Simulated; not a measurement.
# TiO (P4/mmm): further runs

Runs on TiO. Level: PBE. Tasks: relaxation of cell and atoms.

Program: an electronic-structure code. These are calculated values, not measurements. Logs are shortened: lines on timing, memory, paths and dates and some standing lists are left out, and cuts for length are marked.

**1. The structure**

Symmetry: P4/mmm, No. 123, tetragonal system. The conventional cell has a = 3.009 Å, b = 3.009 Å, c = 3.680 Å, α = 90.00°, β = 90.00°, γ = 90.00°. Ti (site symmetry 4/mmm) has 2 O at 1.84 Å as nearest neighbours. O (site symmetry 4/mmm) has 2 Ti at 1.84 Å as nearest neighbours.

The cell was built by a generator and needn't be a form met in nature.

**2. Relaxation of cell and atoms, PBE, target pressure 10 GPa, at which the enthalpy is minimised**

Contents of input.yaml:

```yaml
crystal:
  lattice:
    - [3.00939, 0.0, 0.0]
    - [0.0, 3.00939, 0.0]
    - [0.0, 0.0, 3.68042]
  atoms:
    - { symbol: Ti, position: [0.0, 0.0, 0.0] }
    - { symbol: O, position: [0.0, 0.0, 0.5] }
hamiltonian:
  xc: pbe
  pseudopotentials: { kind: paw }
kpoints:
  mp_grid: { grid: [9, 9, 7] }
scf:
  occupations: { method: fermi_dirac, width: 0.05 }
output:
  forces: true
  stress: true
  eigenvalues: true
relax:
  f_tol: 0.01
  max_steps: 40
  cell: { stress_tol: 0.05, p_target: 10.0 }
```

Potentials or basis: built-in PAW.

Launch:

```sh
dft run input.yaml --threads 2 --pin off --max-ram 5632MiB --backend cpu --events-out ev --progress --plain --runs-dir out
```

The program printed:

```text
Warning: RAYON_NUM_THREADS=2 ignored (pool sized by the plan → 2); use --threads N
Engine: dft, aarch64-unknown-linux-gnu
Pseudopotentials: kind: paw
Pseudopotential: Ti, paw, valence charge 12, recommended cutoff 420 eV (normal), Ti.paw
Pseudopotential: O, paw, valence charge 6, recommended cutoff 420 eV (normal), O.paw
Functional definition: PBE
  parameter kappa = 0.804
  parameter beta = 0.06672455060314922
  exchange = pbe_x(kappa = kappa, mu = beta*pi^2/3)
  correlation = pbe_c(beta = beta)
Crystal: 2 atoms, lattice volume = 33.331 Å³
Basis set: ecut = 420 eV, 629 PW (Γ), exchange–correlation on 48×48×50 points (8 copies of the dense FFT grid, shifted against one another)
Bands: 13, of which v1, the nominal top of the filled ones, is band 9 counted from 1 (8 counted from 0)
Symmetry: 16 space group operations
Space group: P4/mmm (ITA 123), of the structure as read, at distance tolerance 3.2e-5 Å
k-points: 60 of 567
Non-local potential: Ti, projectors of the file, l = 0: 3, l = 1: 2, l = 2: 3, l = 3: 1
Non-local potential: O, projectors of the file, l = 0: 2, l = 1: 2, l = 2: 1
PAW form: soft (Blöchl's): semilocal exchange-correlation on the pseudo side does not see the compensation charge
PAW one-centre angular grid: Ti, 590 points (default); XC on 64 Gauss nodes
PAW one-centre angular grid: O, 110 points (default); XC on 64 Gauss nodes
Initial density: superposition of atomic densities (neutral atoms: chi_scale 0, normalization atom), corrected by the library's trained network
Initial wavefunctions: pseudopotential atomic-orbital guess
Functional: x = pbe(κ = 0.804, μ = 0.2195149727645171), c = pbe(β = 0.06672455060314922)
SCF iter   1: F=—  HF=-3067.625487 eV  |F-HF|=—  |Δ(HF+E_count)|=         —  Δρ=1.06e-2  dr2=4.40e-2  ethr=1.77e-3  ⟨swp⟩=4.3  Hψ=3845  notcnv=0
preconditioner: auto → LDOS  [metal: Δε(μ)=0.080 eV  Ē_g=8.143 eV  σ=0.050 eV  W_gap=0.37  n_scr=6 (ndim 8)  ℏωp=20.3 eV  f_vac=0.022  D(μ)=1.36/eV (n_scr^D=14)  β→1.0]
SCF iter   2: F=—  HF=-3067.624290 eV  |F-HF|=—  |Δ(HF+E_count)|=   1.20e-3  Δρ=1.40e-2  dr2=6.49e-2  ethr=2.44e-4  ⟨swp⟩=2.6  Hψ=1888  notcnv=0
SCF iter   3: F=—  HF=-3067.614590 eV  |F-HF|=—  |Δ(HF+E_count)|=   9.70e-3  Δρ=4.34e-3  dr2=6.31e-3  ethr=2.44e-4  ⟨swp⟩=2.0  Hψ=1320  notcnv=0
SCF iter   4: F=—  HF=-3067.613617 eV  |F-HF|=—  |Δ(HF+E_count)|=   9.74e-4  Δρ=8.23e-4  dr2=2.45e-4  ethr=3.51e-5  ⟨swp⟩=1.1  Hψ=1213  notcnv=0
SCF iter   5: F=—  HF=-3067.613661 eV  |F-HF|=—  |Δ(HF+E_count)|=   4.43e-5  Δρ=1.74e-4  dr2=8.72e-6  ethr=1.36e-6  ⟨swp⟩=2.1  Hψ=951  notcnv=0
SCF iter   6: F=—  HF=-3067.613552 eV  |F-HF|=—  |Δ(HF+E_count)|=   1.10e-4  Δρ=6.16e-5  dr2=6.32e-7  ethr=4.85e-8  ⟨swp⟩=2.0  Hψ=1257  notcnv=0
SCF iter   7: F=-3067.613552 eV  HF=-3067.613552 eV  |F-HF|=3.46e-8  |Δ(HF+E_count)|=   2.66e-7  Δρ=1.81e-5  dr2=6.54e-8  ethr=5.56e-10  ⟨swp⟩=5.6  Hψ=3648  notcnv=0
SCF 1 converged in 7 iterations: F = -3067.613552 eV  dr2 = 6.54e-8
relax step   1: F+E_penalty+E_count = -3067.61355184 eV  Δ(F+E_penalty+E_count) = +0.000e0 eV  max|allowed force component| = 1.319e-29 eV/Å  Δτ_max = 0.0000 Å  P = +0.126 GPa  Ω = 33.331 Å³  (7 SCF iters, dr2 threshold 1.00e-7 eV, accepted)
Crystal: 2 atoms, lattice volume = 29.946 Å³
Basis set: ecut = 420 eV, 593 PW (Γ), exchange–correlation on 48×48×50 points (8 copies of the dense FFT grid, shifted against one another)
Initial density: handed on by an earlier stage of this run
Initial wavefunctions: those handed on with the density
iter 1 solved again at ethr=3.07e-4 eV; its pass at ethr=3.10e-3 eV (dr2=5.53e-2 eV) is discarded
SCF iter   1: F=—  HF=-3067.558706 eV  |F-HF|=—  |Δ(HF+E_count)|=         —  Δρ=1.05e-2  dr2=5.47e-2  ethr=3.07e-4  ⟨swp⟩=1.0  Hψ=5014  notcnv=0
preconditioner: auto → none  [metal: Δε(μ)=0.027 eV  Ē_g=8.073 eV  σ=0.050 eV  W_gap=0.13  n_scr=6 (ndim 8)  ℏωp=21.5 eV  f_vac=0.003  D(μ)=1.76/eV (n_scr^D=18)]
SCF iter   2: F=—  HF=-3067.550481 eV  |F-HF|=—  |Δ(HF+E_count)|=   8.22e-3  Δρ=4.34e-3  dr2=9.86e-3  ethr=3.04e-4  ⟨swp⟩=2.0  Hψ=986  notcnv=0
SCF iter   3: F=—  HF=-3067.548990 eV  |F-HF|=—  |Δ(HF+E_count)|=   1.49e-3  Δρ=6.53e-4  dr2=7.45e-5  ethr=5.48e-5  ⟨swp⟩=2.3  Hψ=1079  notcnv=0
SCF iter   4: F=—  HF=-3067.548899 eV  |F-HF|=—  |Δ(HF+E_count)|=   9.12e-5  Δρ=1.74e-4  dr2=6.16e-6  ethr=4.14e-7  ⟨swp⟩=2.3  Hψ=1317  notcnv=0
SCF iter   5: F=—  HF=-3067.548898 eV  |F-HF|=—  |Δ(HF+E_count)|=   8.00e-7  Δρ=3.35e-5  dr2=2.75e-7  ethr=3.42e-8  ⟨swp⟩=2.0  Hψ=1110  notcnv=0
[... 54 lines left out ...]
Crystal: 2 atoms, lattice volume = 28.898 Å³
iter 1 solved again at ethr=5.35e-7 eV; its pass at ethr=3.10e-3 eV (dr2=9.63e-5 eV) is discarded
SCF iter   1: F=—  HF=-3067.490064 eV  |F-HF|=—  |Δ(HF+E_count)|=         —  Δρ=4.18e-4  dr2=8.60e-5  ethr=5.35e-7  ⟨swp⟩=2.1  Hψ=4703  notcnv=0
preconditioner: auto → LDOS  [metal: Δε(μ)=0.017 eV  Ē_g=8.287 eV  σ=0.050 eV  W_gap=0.09  n_scr=6 (ndim 8)  ℏωp=21.8 eV  f_vac=0.010  D(μ)=1.81/eV (n_scr^D=18)  β→1.0]
SCF iter   2: F=—  HF=-3067.489842 eV  |F-HF|=—  |Δ(HF+E_count)|=   2.22e-4  Δρ=4.17e-4  dr2=4.43e-5  ethr=4.78e-7  ⟨swp⟩=2.0  Hψ=1086  notcnv=0
SCF iter   3: F=—  HF=-3067.489837 eV  |F-HF|=—  |Δ(HF+E_count)|=   4.86e-6  Δρ=1.64e-4  dr2=7.95e-6  ethr=2.46e-7  ⟨swp⟩=2.0  Hψ=1056  notcnv=0
SCF iter   4: F=—  HF=-3067.489836 eV  |F-HF|=—  |Δ(HF+E_count)|=   8.15e-7  Δρ=3.57e-5  dr2=4.31e-7  ethr=4.41e-8  ⟨swp⟩=2.0  Hψ=883  notcnv=0
SCF iter   5: F=-3067.489836 eV  HF=-3067.489836 eV  |F-HF|=7.58e-9  |Δ(HF+E_count)|=   1.00e-7  Δρ=9.46e-6  dr2=1.78e-8  ethr=1.11e-9  ⟨swp⟩=5.1  Hψ=3304  notcnv=0
SCF 7 converged in 5 iterations: F = -3067.489836 eV  dr2 = 1.78e-8
relax step   7: F+E_penalty+E_count = -3067.48983624 eV  Δ(F+E_penalty+E_count) = +6.368e-3 eV  max|allowed force component| = 1.733e-32 eV/Å  Δτ_max = 0.0000 Å  P = +10.002 GPa  Ω = 28.898 Å³  energy of the carried Pulay correction = +2.674e-4 eV  (5 SCF iters, dr2 threshold 2.00e-7 eV, accepted)
iter 1 solved again at ethr=5.45e-8 eV; its pass at ethr=3.10e-3 eV (dr2=9.81e-6 eV) is discarded
SCF iter   1: F=—  HF=-3067.489809 eV  |F-HF|=—  |Δ(HF+E_count)|=         —  Δρ=3.66e-5  dr2=9.20e-8  ethr=5.45e-8  ⟨swp⟩=3.0  Hψ=5831  notcnv=0
preconditioner: auto → LDOS  [metal: Δε(μ)=0.017 eV  Ē_g=8.293 eV  σ=0.050 eV  W_gap=0.09  n_scr=6 (ndim 8)  ℏωp=21.8 eV  f_vac=0.010  D(μ)=1.81/eV (n_scr^D=18)  β→1.0]
SCF iter   2: F=—  HF=-3067.489599 eV  |F-HF|=—  |Δ(HF+E_count)|=   2.10e-4  Δρ=2.75e-5  dr2=7.69e-8  ethr=5.11e-10  ⟨swp⟩=3.0  Hψ=1452  notcnv=0
SCF iter   3: F=—  HF=-3067.489599 eV  |F-HF|=—  |Δ(HF+E_count)|=   2.83e-9  Δρ=1.12e-5  dr2=8.16e-9  ethr=4.27e-10  ⟨swp⟩=1.9  Hψ=964  notcnv=0
SCF iter   4: F=—  HF=-3067.489599 eV  |F-HF|=—  |Δ(HF+E_count)|=   5.73e-9  Δρ=4.33e-6  dr2=4.54e-9  ethr=4.53e-11  ⟨swp⟩=2.6  Hψ=1223  notcnv=0
SCF iter   5: F=—  HF=-3067.489599 eV  |F-HF|=—  |Δ(HF+E_count)|=  1.68e-11  Δρ=2.50e-6  dr2=6.80e-10  ethr=2.52e-11  ⟨swp⟩=2.3  Hψ=1125  notcnv=0
SCF iter   6: F=—  HF=-3067.489599 eV  |F-HF|=—  |Δ(HF+E_count)|=  8.46e-11  Δρ=9.13e-7  dr2=8.08e-11  ethr=3.78e-12  ⟨swp⟩=2.0  Hψ=860  notcnv=0
SCF iter   7: F=-3067.489599 eV  HF=-3067.489599 eV  |F-HF|=9.09e-13  |Δ(HF+E_count)|=  3.09e-11  Δρ=2.97e-7  dr2=8.89e-12  ethr=1.00e-12  ⟨swp⟩=5.3  Hψ=2977  notcnv=0
SCF 8 converged in 7 iterations: F = -3067.489599 eV  dr2 = 8.89e-12
relax step   8: F+E_penalty+E_count = -3067.48959918 eV  Δ(F+E_penalty+E_count) = +2.371e-4 eV  max|allowed force component| = 1.887e-32 eV/Å  Δτ_max = 0.0000 Å  P = +9.990 GPa  Ω = 28.898 Å³  stress off target by 1.09e-2 GPa  SCF on the basis re-selected at this cell (its energy is not comparable with the rows above)  (7 SCF iters)
basis re-selected at this cell: Δ(F+E_penalty+E_count) = +2.371e-4 eV, ΔP = -0.012 GPa vs the last step (what re-selecting the basis moved, of the pressure what is left beyond the Pulay correction that the steps carried, after the strain that the cell walked since its last selection, with what the two solves' SCF thresholds leave and, on support functions, any second-order correction that the steps lacked; it is no measure of the basis error at this ecutwfc). This SCF's stress stands 1.09e-2 GPa from its target on what of the cell is left free (relax.cell.stress_tol is 5.00e-2 GPa) and its largest allowed force component is 1.89e-32 eV/Å (relax.f_tol is 1.00e-2 eV/Å): within both
SCF converged after 7 iterations
Free energy (F): -3067.489599 eV
Harris-Foulkes:  -3067.489599 eV  (|F-HF|=9.09e-13)
Internal energy: -3067.475001 eV  (E = F + TS)
E sigma→0 (E₀):  -3067.482300 eV
Entropy (-TS):   -0.014598 eV (-7.299 meV/atom)
Fermi energy:    8.665125 eV
--- Per-component energies (eV) ---
  E_band       = -213.267328
  E_kinetic    = 448.436165
  E_local      = -1371.344067  (includes V_loc(G=0)·N_el)
  E_nonlocal   = 55.392371
  E_hartree    = 537.947379
  E_xc         = -170.839401
  E_vxc        = -215.508362  (∫ρ·V_xc dr)
  E_paw        = -1205.411334  (= ΣΔE_a)
  E_vpaw       = -206.140725  (= ΣTr[D̂ρ^β])
  E_aug_tail   = 0.002502  (compensation charges beyond the density's cutoff)
  E_ewald      = -1361.658616
  E_smearing   = -0.014598  (= −TS)
  E_closure    = -0.000000  (closes the sum)
  Σ components = -3067.489599   (vs F -3067.489599, Δ=0.00e0)
--- Forces (eV/Å), atoms counted from 1 ---
  atom   1  Ti     0.00000000    -0.00000000     0.00000000
  atom   2  O     -0.00000000     0.00000000     0.00000000
  max |Σ_I F_I| component: 3.62e-32 eV/Å
--- Stress (GPa, compression-positive) ---
        9.989092      -0.000000      -0.000000
       -0.000000       9.989092       0.000000
       -0.000000       0.000000       9.993103
  P = ⅓ Tr σ = 9.9904 GPa (99.904 kbar)
--- Band table (eV; the first three rows and the last of 60) ---
  k-point 0: bands = ["-48.1117", "-24.4827", "-24.1364", "-24.1364", "-9.7129", "5.7973", "6.0907", "7.2686", "7.2686", "7.9850", "11.1778", "11.1778", "11.7965"]
  k-point 1: bands = ["-48.1110", "-24.5169", "-24.1352", "-24.1352", "-9.4925", "5.3226", "5.8707", "7.0066", "7.0066", "8.0037", "11.5909", "11.5909", "11.7993"]
  k-point 2: bands = ["-48.1093", "-24.5922", "-24.1327", "-24.1327", "-8.9582", "3.8239", "6.0459", "6.5394", "6.5394", "8.0464", "11.8056", "12.4213", "12.4213"]
  k-point 59: bands = ["-47.9968", "-24.5345", "-24.5206", "-24.5193", "-7.7082", "3.2706", "4.1728", "4.2080", "7.5929", "12.1833", "12.2780", "12.4068", "14.8429"]
--- Relaxed structure (6 steps of the walk, 6 accepted, 2 SCFs on fresh bases) ---
  F+E_penalty+E_count = -3067.48959918 eV   max|allowed force component| = 1.887e-32 eV/Å   (the final SCF, on the basis selected at the relaxed cell)
  cell:  # Å, volume = 28.8982 Å³
    - [2.816183225511507, 3.556869647496295e-33, -5.830564801908484e-33]
    - [6.753549963600561e-34, 2.816183225511507, 1.4520132421741204e-33]
    - [-8.562294475001927e-33, 1.7757813300245152e-33, 3.6437552515963745]
  atoms:
    - { symbol: Ti, position: [-2.4581014590081893e-35, 9.765221114763187e-37, 3.1939136044861395e-39] }
    - { symbol: O, position: [2.4581014590082064e-35, -9.765221114763818e-37, 0.5000000000000001] }
```

Wall time 7.6 s (2 threads of Arm Neoverse V2, shared host); peak memory 0.32 GiB.

What came out:

```
Free energy                                            : -3067.4896 eV
Relaxed volume                                         : 14.45 Å³/atom
Relaxed cell                                           : a = 2.816 Å, b = 2.816 Å, c = 3.644 Å, α = 90.00°, β = 90.00°, γ = 90.00°
Space group after relaxing (to 0.05 Å)                 : P4/mmm (No. 123)
Energy change on relaxing (the enthalpy is what falls) : +62.0 meV/atom
Ionic steps                                            : 8
Pressure after relaxing                                : 10.0 GPa
Band gap on the k mesh                                 : none (metal or under the smearing width)
```

Step by step:
| step | energy change (eV) | largest force (eV/Å) | volume (Å³) |
| --- | --- | --- | --- |
| 1 | 0.0000 | 0.0000 | 33.33 |
| 2 | 0.0647 | 0.0000 | 29.95 |
| 3 | 0.1258 | 0.0000 | 28.80 |
| 4 | 0.1122 | 0.0000 | 29.02 |
| 5 | 0.1128 | 0.0000 | 29.01 |
| 6 | 0.1173 | 0.0000 | 29.01 |
| 7 | 0.1237 | 0.0000 | 28.90 |
| 8 | 0.1240 | 0.0000 | 28.90 |

Final structure:
```cif
data_structure
_symmetry_space_group_name_H-M 'P 1'
_symmetry_Int_Tables_number 1
_cell_length_a 2.8162
_cell_length_b 2.8162
_cell_length_c 3.6438
_cell_angle_alpha 90.000
_cell_angle_beta 90.000
_cell_angle_gamma 90.000
_cell_volume 28.90
loop_
_atom_site_label
_atom_site_type_symbol
_atom_site_fract_x
_atom_site_fract_y
_atom_site_fract_z
_atom_site_occupancy
Ti1 Ti 0.00000 0.00000 0.00000 1
O1 O 0.00000 0.00000 0.50000 1
```

Caveat: the plane-wave basis is chosen anew once the cell has moved, so the energies of steps on either side of that aren't comparable; the pressure holds a Pulay correction of +0.4 GPa for the finite cutoff; semilocal functionals often make such compounds metallic where correlation or magnetic order opens a gap, which also shifts bond lengths.

**3. Relaxation of cell and atoms, PBE, target pressure 20 GPa, at which the enthalpy is minimised**

input.yaml: that of step 2 with these lines changed.

```diff
@@ -19,2 +19,6 @@
   eigenvalues: true
+  write_density: true
+  write_potential: true
+  elf: true
+  volumetric_format: npy
 relax:
@@ -22,2 +26,2 @@
   max_steps: 40
-  cell: { stress_tol: 0.05, p_target: 10.0 }
+  cell: { stress_tol: 0.05, p_target: 20.0 }
```

Potentials or basis: built-in PAW.

Launch:

```sh
dft run input.yaml --threads 2 --pin off --max-ram 5632MiB --backend cpu --events-out ev --progress --plain --runs-dir out
```

It took 7.8 s on 2 threads of Arm Neoverse V2, shared host; peak memory 0.32 GiB.

It converged, with:

```
Free energy                                            : -3067.2550 eV
Relaxed volume                                         : 13.16 Å³/atom
Relaxed cell                                           : a = 2.698 Å, b = 2.698 Å, c = 3.616 Å, α = 90.00°, β = 90.00°, γ = 90.00°
Space group after relaxing (to 0.05 Å)                 : P4/mmm (No. 123)
Energy change on relaxing (the enthalpy is what falls) : +179.3 meV/atom
Ionic steps                                            : 8
Pressure after relaxing                                : 20.0 GPa
Band gap on the k mesh                                 : none (metal or under the smearing width)
```

Step by step:
| step | energy change (eV) | largest force (eV/Å) | volume (Å³) |
| --- | --- | --- | --- |
| 1 | 0.0000 | 0.0000 | 33.33 |
| 2 | 0.0742 | 0.0000 | 29.79 |
| 3 | 0.3158 | 0.0000 | 26.65 |
| 4 | 0.3499 | 0.0000 | 26.36 |
| 5 | 0.3431 | 0.0000 | 26.41 |
| 6 | 0.3484 | 0.0000 | 26.41 |
| 7 | 0.3583 | 0.0000 | 26.33 |
| 8 | 0.3585 | 0.0000 | 26.33 |

Final structure:
```yaml
crystal:
  lattice:
    - [2.69843, 0.00000, 0.00000]
    - [0.00000, 2.69843, 0.00000]
    - [0.00000, 0.00000, 3.61591]
  atoms:
    - { symbol: Ti, position: [0.00000, 0.00000, 0.00000] }
    - { symbol: O, position: [0.00000, 0.00000, 0.50000] }
```

Levels at points of the mesh, in eV from the Fermi level:
```
           k point  band 5  band 6  band 7  band 8  band 9  band 10  band 11  band 12  band 13
(0.00, 0.00, 0.00)  -18.50   -2.97   -2.52   -1.10   -1.10    -0.82     2.88     2.88     3.66
```

Caveat: the volume moved by over 15 %; the plane-wave basis is chosen anew once the cell has moved, so the energies of steps on either side of that aren't comparable; the pressure holds a Pulay correction of +0.4 GPa for the finite cutoff; semilocal functionals often make such compounds metallic where correlation or magnetic order opens a gap, which also shifts bond lengths.

**4. Relaxation of cell and atoms, PBE, target pressure 30 GPa, at which the enthalpy is minimised**

input.yaml: that of step 3 with these lines changed.

```diff
@@ -19,6 +19,2 @@
   eigenvalues: true
-  write_density: true
-  write_potential: true
-  elf: true
-  volumetric_format: npy
 relax:
@@ -26,2 +22,2 @@
   max_steps: 40
-  cell: { stress_tol: 0.05, p_target: 20.0 }
+  cell: { stress_tol: 0.05, p_target: 30.0 }
```

Launch:

```sh
dft run input.yaml --threads 2 --pin off --max-ram 5632MiB --backend cpu --events-out ev --progress --plain --runs-dir out
```

Wall time 9.3 s (2 threads of Arm Neoverse V2, shared host); peak memory 0.32 GiB.

Results (log left out):

```yaml
Free_energy: -3066.9858 eV
Relaxed_volume: 12.29 Å³/atom
Relaxed_cell: a = 2.616 Å, b = 2.616 Å, c = 3.592 Å, α = 90.00°, β = 90.00°, γ = 90.00°
Space_group_after_relaxing_to_0.05_Å: P4/mmm (No. 123)
Energy_change_on_relaxing_the_enthalpy_is_what_falls: +313.9 meV/atom
Ionic_steps: 10
Pressure_after_relaxing: 30.0 GPa
Band_gap_on_the_k_mesh: none (metal or under the smearing width)
```

The path:
| step | energy change (eV) | largest force (eV/Å) | volume (Å³) |
| --- | --- | --- | --- |
| 1 | 0.0000 | 0.0000 | 33.33 |
| 2 | 0.0857 | 0.0000 | 29.66 |
| 3 | 0.3448 | 0.0000 | 26.46 |
| 4 | 0.7338 | 0.0000 | 24.03 |
| 5 | 0.6099 | 0.0000 | 24.65 |
| 6 | 0.6105 | 0.0000 | 24.65 |
| 7 | 0.6104 | 0.0000 | 24.65 |
| 8 | 0.6162 | 0.0000 | 24.65 |
| 9 | 0.6276 | 0.0000 | 24.59 |
| 10 | 0.6277 | 0.0000 | 24.59 |

Final structure:
```xyz
2
Lattice="2.6160 0.0000 0.0000 0.0000 2.6160 0.0000 0.0000 0.0000 3.5924" Properties=species:S:1:pos:R:3 pbc="T T T"
Ti    0.0000    0.0000    0.0000
O     0.0000    0.0000    1.7962
```

Levels at points of the mesh, in eV from the Fermi level:
```csv
k point,band 5,band 6,band 7,band 8,band 9,band 10,band 11,band 12,band 13
"(0.00, 0.00, 0.00)",-18.67,-3.06,-2.52,-0.97,-0.91,-0.91,3.14,3.14,4.05
```

Caveat: the volume moved by over 15 %; the plane-wave basis is chosen anew once the cell has moved, so the energies of steps on either side of that aren't comparable; the pressure holds a Pulay correction of +0.5 GPa for the finite cutoff; semilocal functionals often make such compounds metallic where correlation or magnetic order opens a gap, which also shifts bond lengths.

**5. Overview**

| cell | target pressure (GPa) | gap on the mesh (eV) | pressure (GPa) |
| --- | --- | --- | --- |
| relaxed to 10 GPa | 10 | none | 10.0 |
| relaxed to 20 GPa | 20 | none | 20.0 |
| relaxed to 30 GPa | 30 | none | 30.0 |

Alike in all rows: task relaxation of cell and atoms; level PBE; potentials or basis built-in PAW; no spin polarisation; k mesh 9 × 9 × 7; cutoff (eV) 420; smearing fermi-dirac 0.05 eV.

Caveats: the plane-wave basis is chosen anew once the cell has moved, so the energies of steps on either side of that aren't comparable; semilocal functionals often make such compounds metallic where correlation or magnetic order opens a gap, which also shifts bond lengths; the volume moved by over 15 % (some runs).

Total energies depend on the potentials used, so only differences within one code and one set of settings carry meaning.
